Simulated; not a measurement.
An input:

```yaml
crystal:
  lattice:
    - [3.4353392749, 0.0, 0.0]
    - [-1.7176696375, 2.9750910827, 0.0]
    - [0.0, 0.0, 5.5153493939]
  atoms:
    - { symbol: Ho, position: [0.3333333333, 0.6666666667, 0.25], spin: 3.532 }
    - { symbol: Ho, position: [0.6666666667, 0.3333333333, 0.75], spin: 3.532 }
hamiltonian:
  xc: lda
  pseudopotentials:
    kind: paw
    paw:
      Ho: "pseudopotentials/Ho.paw"
basis:
  ecutwfc: 420
  fft_grid_basis: typed
kpoints:
  mp_grid: { grid: [14, 14, 8], shift: [0, 0, 0] }
magnetization:
  spin_polarized: true
scf:
  occupations: { method: fermi_dirac, width: 0.05 }
```

Output

```
Warning: the record states the generating functional pbe (its physics header spells it `PBE`), which answers neither for hamiltonian.xc's functional nor for the lda family's — results may be inconsistent (PPs are generated against a specific XC)
Warning: where this run starts from atoms, the 4f shell of Ho (site 0, from 0) starts with a moment of 3.52 μB, by Hund's first rule and in the place of the 3.53 μB that the deck gives it, the electrons of either spin spread evenly over its orbitals. The first iterations hold it so, then one of them chooses the order of the orbitals in the run's own bands; that SCF has its whole band count from the start. From atoms the spins of two such shells start parallel, and a state with them opposed can lie lower; the other sense is tried behind the close alone, where the run goes by scf.lower_state_search: standard or full and nothing bars that. To start from spheres of the given moment, with no order chosen, type scf.initial_density.shell_occupations: []
Warning: where this run starts from atoms, the 4f shell of Ho (site 1, from 0) starts with a moment of 3.52 μB, by Hund's first rule and in the place of the 3.53 μB that the deck gives it, the electrons of either spin spread evenly over its orbitals. The first iterations hold it so, then one of them chooses the order of the orbitals in the run's own bands; that SCF has its whole band count from the start. From atoms the spins of two such shells start parallel, and a state with them opposed can lie lower; the other sense is tried behind the close alone, where the run goes by scf.lower_state_search: standard or full and nothing bars that. To start from spheres of the given moment, with no order chosen, type scf.initial_density.shell_occupations: []
Engine: dft, x86_64-unknown-linux-gnu
Pseudopotentials: kind: paw
Pseudopotential: Ho, paw, valence charge 21, recommended cutoff 420 eV (normal) 
Functional definition: SPW92
  exchange = slater_x
  correlation = pw_c
Crystal: 2 atoms, lattice volume = 56.369 Å³
Basis set: ecut = 420 eV, 1099 PW (Γ)
Bands: 30, of which v1, the nominal top of the filled ones, is band 21 counted from 1 (20 counted from 0)
Symmetry: 24 space group operations
Space group: P63/mmc (ITA 194), of the structure as read, at distance tolerance 3.8e-5 Å
Magnetic group: BNS 194.263 (UNI 1493), of the structure as read, at distance tolerance 3.8e-5 Å
k-points: 120 of 1568
Non-local potential: Ho, projectors of the file, l = 0: 3, l = 1: 2, l = 2: 2, l = 3: 3
PAW form: soft (Blöchl's): semilocal exchange-correlation on the pseudo side does not see the compensation charge
PAW frozen core: Ho, regenerated for the run's functional, and the local potential with it (the file was generated under x = pbe(κ = 0.804, μ = 0.2195149727645171), c = pbe(β = 0.06672455060314922))
PAW one-centre angular grid: Ho, 590 points (default); XC on 64 Gauss nodes
Initial density: superposition of atomic densities (chi_scale 0.1, normalization cell)
Initial wavefunctions: pseudopotential atomic-orbital guess
Functional: x = slater, c = lda
SCF iter   1: F=—  HF=-22199.747780 eV  |F-HF|=—  |Δ(HF+E_count)|=         —  Δρ=2.37e-2 (↑8.84e-3 ↓2.37e-2)  dr2=5.19e-1  dr2_m=3.16e-2  M=6.928 μB ∫|m|=7.049 μB  β_m=0.30  ethr=3.10e-3  ⟨swp⟩=5.5  Hψ=27698  notcnv=0  defer=9
spin=Collinear: Kerker preconditioning applied to the charge; magnetization (m = ρ↑ − ρ↓) channel mixes plain (no charge-response kernel on spin).
SCF iter   2: F=—  HF=-22198.820716 eV  |F-HF|=—  |Δ(HF+E_count)|=   9.27e-1  Δρ=1.30e-2 (↑3.56e-3 ↓1.30e-2)  dr2=1.39e-1  dr2_m=1.84e-2  M=6.906 μB ∫|m|=7.047 μB  β_m=0.45  ethr=1.24e-3  ⟨swp⟩=2.5  Hψ=14089  notcnv=0  defer=9
SCF iter   3: F=—  HF=-22198.778863 eV  |F-HF|=—  |Δ(HF+E_count)|=   4.19e-2  Δρ=1.02e-2 (↑2.94e-3 ↓1.02e-2)  dr2=9.30e-2  dr2_m=8.68e-3  M=6.887 μB ∫|m|=7.099 μB  β_m=0.49  ethr=3.31e-4  ⟨swp⟩=3.4  Hψ=13888  notcnv=0  defer=9
SCF iter   4: F=—  HF=-22198.569362 eV  |F-HF|=—  |Δ(HF+E_count)|=   2.10e-1  Δρ=1.62e-3 (↑1.62e-3 ↓1.28e-3)  dr2=3.01e-3  dr2_m=2.45e-4  M=6.850 μB ∫|m|=7.134 μB  β_m=0.74  ethr=2.22e-4  ⟨swp⟩=3.0  Hψ=15627  notcnv=0  defer=9
SCF iter   5: F=—  HF=-22198.574257 eV  |F-HF|=—  |Δ(HF+E_count)|=         —  Δρ=1.70e-2 (↑1.03e-3 ↓1.70e-2)  dr2=1.92e-2  dr2_m=3.72e-2  M=6.933 μB ∫|m|=7.110 μB  β_m=0.74  ethr=7.17e-6  ⟨swp⟩=2.0  Hψ=14786  notcnv=0  defer=9
...
SCF iter  17: F=—  HF=-22198.699042 eV  |F-HF|=—  |Δ(HF+E_count)|=   1.48e-5  Δρ=3.85e-5 (↑1.89e-5 ↓3.85e-5)  dr2=1.15e-6  dr2_m=1.05e-7  M=6.939 μB ∫|m|=7.072 μB  β_m=1.00  ethr=8.00e-10  ⟨swp⟩=3.3  Hψ=26316  notcnv=0  defer=63
SCF iter  18: F=—  HF=-22198.699044 eV  |F-HF|=—  |Δ(HF+E_count)|=   2.68e-6  Δρ=3.08e-5 (↑1.59e-5 ↓3.08e-5)  dr2=8.63e-7  dr2_m=5.73e-8  M=6.938 μB ∫|m|=7.072 μB  β_m=1.00  ethr=8.00e-10  ⟨swp⟩=2.7  Hψ=21235  notcnv=0  defer=63
SCF iter  19: F=—  HF=-22198.699045 eV  |F-HF|=—  |Δ(HF+E_count)|=   3.52e-7  Δρ=9.77e-6 (↑4.83e-6 ↓9.77e-6)  dr2=5.88e-8  dr2_m=7.34e-9  M=6.938 μB ∫|m|=7.072 μB  β_m=1.00  ethr=8.00e-10  ⟨swp⟩=2.3  Hψ=18313  notcnv=0  defer=63
SCF iter  20: F=—  HF=-22198.699045 eV  |F-HF|=—  |Δ(HF+E_count)|=   5.75e-8  Δρ=6.86e-6 (↑4.53e-6 ↓6.86e-6)  dr2=5.28e-8  dr2_m=2.48e-9  M=6.938 μB ∫|m|=7.072 μB  β_m=0.97  ethr=1.40e-10  ⟨swp⟩=2.9  Hψ=22035  notcnv=0  defer=63
SCF iter  21: F=—  HF=-22198.699045 eV  |F-HF|=—  |Δ(HF+E_count)|=   8.72e-9  Δρ=4.57e-6 (↑2.35e-6 ↓4.57e-6)  dr2=1.41e-8  dr2_m=1.04e-9  M=6.938 μB ∫|m|=7.072 μB  β_m=0.91  ethr=1.26e-10  ⟨swp⟩=2.1  Hψ=18636  notcnv=0  defer=63
SCF iter  22: F=—  HF=-22198.699045 eV  |F-HF|=—  |Δ(HF+E_count)|=   8.53e-9  Δρ=2.63e-6 (↑7.70e-7 ↓2.63e-6)  dr2=3.19e-9  dr2_m=5.54e-10  M=6.938 μB ∫|m|=7.072 μB  β_m=0.96  ethr=3.35e-11  ⟨swp⟩=2.8  Hψ=20891  notcnv=0  defer=63
SCF iter  23: F=-22198.699045 eV  HF=-22198.699045 eV  |F-HF|=3.74e-8  |Δ(HF+E_count)|=   6.51e-9  Δρ=8.81e-6 (↑7.63e-7 ↓8.81e-6)  dr2=3.24e-8  dr2_m=9.97e-9  M=6.938 μB ∫|m|=7.072 μB  ethr=7.60e-12  ⟨swp⟩=2.6  Hψ=34456  notcnv=0
SCF 2 converged in 23 iterations: F = -22198.699045 eV  dr2 = 3.24e-8
SCF converged after 23 iterations
Magnetization: 6.9380 μB (24.4690 up, 17.5310 down)
Absolute magnetization: 7.0671 μB (∫|ρ↑−ρ↓|, with the PAW one-centre terms)
Spin contamination: 0.1801 ħ² per cell (⟨S²⟩ above its minimum at these occupations)
Per-site moments (μB) at R_I (Å): [(3.4918947219881122, 1.4012025552009382), (3.491894721988115, 1.4012025552009382)]
Free energy (F): -22198.699045 eV
Harris-Foulkes:  -22198.699045 eV  (|F-HF|=3.74e-8)
Internal energy: -22198.582061 eV  (E = F + TS)
E sigma→0 (E₀):  -22198.640553 eV
Entropy (-TS):   -0.116983 eV (-58.492 meV/atom)
Fermi energy:    13.754813 eV
--- Per-component energies (eV) ---
  E_band       = 75.654322
  E_kinetic    = 741.446917
  E_local      = -7415.160507  (includes V_loc(G=0)·N_el)
  E_nonlocal   = 1280.788868
  E_hartree    = 3177.156867
  E_xc         = -384.807332
  E_vxc        = -444.345608  (∫ρ·V_xc dr)
  E_paw        = -13575.102579  (= ΣΔE_a)
  E_vpaw       = -441.369048  (= ΣTr[D̂ρ^β])
  E_aug_tail   = 0.000052  (compensation charges beyond the density's cutoff)
  E_ewald      = -6026.352668
  E_core_change = 3.448321  (= ΣΔE_core)
  E_smearing   = -0.116983  (= −TS)
  E_closure    = -0.000000  (closes the sum)
  Σ components = -22198.699045   (vs F -22198.699045, Δ=0.00e0)
--- Band table (eV; the first three rows and the last of 336) ---
  k-point 0 ↑: bands = ["-34.1900", "-34.1041", "-9.6917", "-8.8978", "-8.8978", "-8.7659", "-8.7659", "-8.7278", "8.4979", "10.8617", "10.8617", "10.8900", "10.8925", "10.8925", "10.9192", "11.2481", "11.2608", "11.3560", "11.4456", "11.4573", "11.4573", "11.4721", "11.4721", "11.6364", "15.4739", "16.0983", "16.0983", "16.2698", "16.8632", "16.8632"]
  k-point 1 ↑: bands = ["-34.1867", "-34.1074", "-9.6580", "-8.8928", "-8.8928", "-8.7709", "-8.7709", "-8.7680", "8.6257", "10.8627", "10.8627", "10.8906", "10.8910", "10.8910", "10.9168", "11.2422", "11.2609", "11.3597", "11.4398", "11.4579", "11.4579", "11.4748", "11.4748", "11.5829", "15.3208", "16.0335", "16.0335", "16.1538", "16.7586", "16.7586"]
  k-point 2 ↑: bands = ["-34.1775", "-34.1168", "-9.5610", "-8.8806", "-8.8787", "-8.8787", "-8.7854", "-8.7854", "8.9928", "10.8654", "10.8654", "10.8870", "10.8870", "10.8926", "10.9103", "11.1974", "11.2613", "11.3700", "11.3777", "11.4492", "11.4615", "11.4615", "11.4791", "11.4791", "15.0443", "15.8468", "15.9374", "15.9374", "16.5107", "16.5107"]
  k-point 167 ↓: bands = ["-32.6760", "-32.6687", "-8.4796", "-8.3634", "-8.3516", "-8.1288", "-8.0725", "-8.0005", "12.9279", "13.3186", "13.5183", "13.5784", "13.5877", "13.6122", "13.6232", "13.6875", "13.7140", "13.7615", "13.8226", "13.8567", "13.9679", "13.9784", "14.0328", "14.0383", "14.0823", "14.1234", "15.5798", "15.6513", "17.1515", "20.2149"]
```

With an open f shell the SCF can settle in more than one state.

Time and hardware: the run behind this (2 atoms in its input) took 1.9 min of wall time on 4 threads (processor not recorded). The program was a development build.
